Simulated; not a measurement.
Ionisation potentials (IP, minus the valence top) and electron affinities (EA, minus the conduction bottom) of 2H monolayers, computed with an electronic-structure code on cells relaxed with r2SCAN. These are one-electron levels of isolated sheets against the vacuum level; interface dipoles and quasiparticle corrections are left out. Computed values alone, no measurements; non-magnetic cells, some hypothetical.

| sheet | a (Å) | IP, r2SCAN (eV) | EA, r2SCAN (eV) | IP, HSE06 (eV) | EA, HSE06 (eV) |
| --- | --- | --- | --- | --- | --- |
| ZnF2 | 2.944 | 10.42 | 5.86 | 11.61 | 5.50 |
| CdF2 | 3.284 | 10.17 | 6.52 | 11.25 | 6.20 |
| HgF2 | 3.373 | 9.69 | 7.87 | 10.72 | 7.61 |

Band edges with HSE06: ZnF2 K → Γ; CdF2 (0.188, 0.396, 0) → Γ; HgF2 K → Γ.

**Question.** How do the edges move across the family with HSE06?

**Answer.** The IP runs from 10.72 eV (HgF2) to 11.61 eV (ZnF2), a span of 0.89 eV; the EA spans 2.11 eV. In order of IP: HgF2, CdF2, ZnF2.

Spin-orbit coupling is left out; in compounds of Pb, Bi, Tl or Hg it can lower a gap by up to about 1 eV, split its edges or invert the bands.

Where an edge lies off the special points, it is a point of the mesh or the k point where a search put PBE's edge or least direct gap, reused for the other functionals, whose own edges may lie a little apart.

Coordinates of k points refer to the reciprocal vectors of the primitive cell of the runs.

The meshes of the hybrids are coarse, so their gaps aren't converged to the digits shown.

Run times: 15 timed runs behind this (inputs of 3 atoms) took 6.1 s to 3.2 min of wall time each (median 15 s), on 2 to 4 threads of AMD EPYC 7R13 (Zen 3) or Arm Neoverse N1, plus one NVIDIA H100 GPU for 6 of the runs. The hosts were shared, so the times are rough. The program was a development build.
